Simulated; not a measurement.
input.yaml

```yaml
crystal:
  lattice:
    - [-1.581379395, 1.581379395, 1.581379395]
    - [1.581379395, -1.581379395, 1.581379395]
    - [1.581379395, 1.581379395, -1.581379395]
  atoms:
    - { symbol: Mo, position: [0.0, 0.0, 0.0] }
hamiltonian:
  xc: pbe
  pseudopotentials:
    kind: paw
    paw:
      Mo: "pseudopotentials/Mo.paw"
basis:
  ecutwfc: 420
  fft_grid_basis: typed
kpoints:
  mp_grid: { grid: [14, 14, 14], shift: [0, 0, 0] }
magnetization:
  spin_polarized: false
scf:
  occupations: { method: fermi_dirac, width: 0.01 }
  lower_state_search: "off"
output:
  stress: true
```

Output

```
Engine: dft, x86_64-unknown-linux-gnu
Pseudopotentials: kind: paw
Pseudopotential: Mo, paw, valence charge 14, recommended cutoff 420 eV (normal) 
Functional definition: PBE
  parameter kappa = 0.804
  parameter beta = 0.06672455060314922
  exchange = pbe_x(kappa = kappa, mu = beta*pi^2/3)
  correlation = pbe_c(beta = beta)
Crystal: 1 atoms, lattice volume = 15.819 Å³
Basis set: ecut = 420 eV, 321 PW (Γ)
Bands: 11, of which v1, the nominal top of the filled ones, is band 7 counted from 1 (6 counted from 0)
Symmetry: 48 space group operations
Space group: Im-3m (ITA 229), of the structure as read, at distance tolerance 2.5e-5 Å
k-points: 104 of 2744
Non-local potential: Mo, projectors of the file, l = 0: 3, l = 1: 2, l = 2: 2, l = 3: 1
PAW form: soft (Blöchl's): semilocal exchange-correlation on the pseudo side does not see the compensation charge
PAW one-centre angular grid: Mo, 590 points (default); XC on 64 Gauss nodes
Initial density: superposition of atomic densities (neutral atoms: chi_scale 0, normalization atom), corrected by the library's trained network
Initial wavefunctions: pseudopotential atomic-orbital guess
Functional: x = pbe(κ = 0.804, μ = 0.2195149727645171), c = pbe(β = 0.06672455060314922)
SCF iter   1: F=—  HF=-4956.008482 eV  |F-HF|=—  |Δ(HF+E_count)|=         —  Δρ=3.95e-3  dr2=1.70e-3  ethr=1.77e-3  ⟨swp⟩=5.7  Hψ=6789  notcnv=0
SCF iter   2: F=—  HF=-4956.008151 eV  |F-HF|=—  |Δ(HF+E_count)|=   3.31e-4  Δρ=1.82e-3  dr2=2.16e-4  ethr=1.21e-5  ⟨swp⟩=2.2  Hψ=2734  notcnv=0  defer=11
SCF iter   3: F=—  HF=-4956.008135 eV  |F-HF|=—  |Δ(HF+E_count)|=   1.60e-5  Δρ=4.64e-4  dr2=1.92e-5  ethr=1.54e-6  ⟨swp⟩=1.4  Hψ=1305  notcnv=0  defer=11
SCF iter   4: F=—  HF=-4956.008134 eV  |F-HF|=—  |Δ(HF+E_count)|=   8.91e-7  Δρ=4.97e-5  dr2=1.11e-7  ethr=1.37e-7  ⟨swp⟩=2.1  Hψ=1447  notcnv=0  defer=11
iter 5 did not close the SCF: its close was put off for the readings that it lacked (scf_convergence_deferred on its scf_iter line)
SCF iter   5: F=-4956.008134 eV  HF=-4956.008134 eV  |F-HF|=9.45e-9  |Δ(HF+E_count)|=   3.24e-8  Δρ=1.88e-5  dr2=1.68e-8  ethr=7.95e-10  ⟨swp⟩=2.4  Hψ=1828  notcnv=0  defer=11
SCF iter   6: F=-4956.008134 eV  HF=-4956.008134 eV  |F-HF|=3.48e-10  |Δ(HF+E_count)|=   6.53e-9  Δρ=4.64e-6  dr2=8.29e-10  ethr=1.20e-10  ⟨swp⟩=1.0  Hψ=3424  notcnv=0
SCF 1 converged in 6 iterations: F = -4956.008134 eV  dr2 = 8.29e-10
SCF converged after 6 iterations
Free energy (F): -4956.008134 eV
Harris-Foulkes:  -4956.008134 eV  (|F-HF|=3.48e-10)
Internal energy: -4956.007708 eV  (E = F + TS)
E sigma→0 (E₀):  -4956.007921 eV
Entropy (-TS):   -0.000426 eV (-0.426 meV/atom)
Fermi energy:    20.856762 eV
--- Per-component energies (eV) ---
  E_band       = -58.973385
  E_kinetic    = 440.445228
  E_local      = -791.933315  (includes V_loc(G=0)·N_el)
  E_nonlocal   = 142.417661
  E_hartree    = 261.410980
  E_xc         = -183.458070
  E_vxc        = -228.965690  (∫ρ·V_xc dr)
  E_paw        = -3201.130679  (= ΣΔE_a)
  E_vpaw       = -143.759040  (= ΣTr[D̂ρ^β])
  E_aug_tail   = 0.000042  (compensation charges beyond the density's cutoff)
  E_ewald      = -1623.759555
  E_smearing   = -0.000426  (= −TS)
  E_closure    = 0.000000  (closes the sum)
  Σ components = -4956.008134   (vs F -4956.008134, Δ=0.00e0)
--- Stress (GPa, compression-positive) ---
        0.209845       0.000000      -0.000000
        0.000000       0.209845      -0.000000
       -0.000000       0.000000       0.209845
  P = ⅓ Tr σ = 0.2098 GPa (2.098 kbar)
```

Command:

```sh
dft run input.yaml --threads 1 --pin off --max-ram 3584MiB --backend cpu --events-out ev --progress --plain --runs-dir out
```

On 1 thread of Intel(R) Xeon(R) Platinum 8259CL CPU @ 2.50GHz (Skylake/Cascade Lake) (shared host) this took about 1.9 s of wall time and 1.9 s of CPU time.
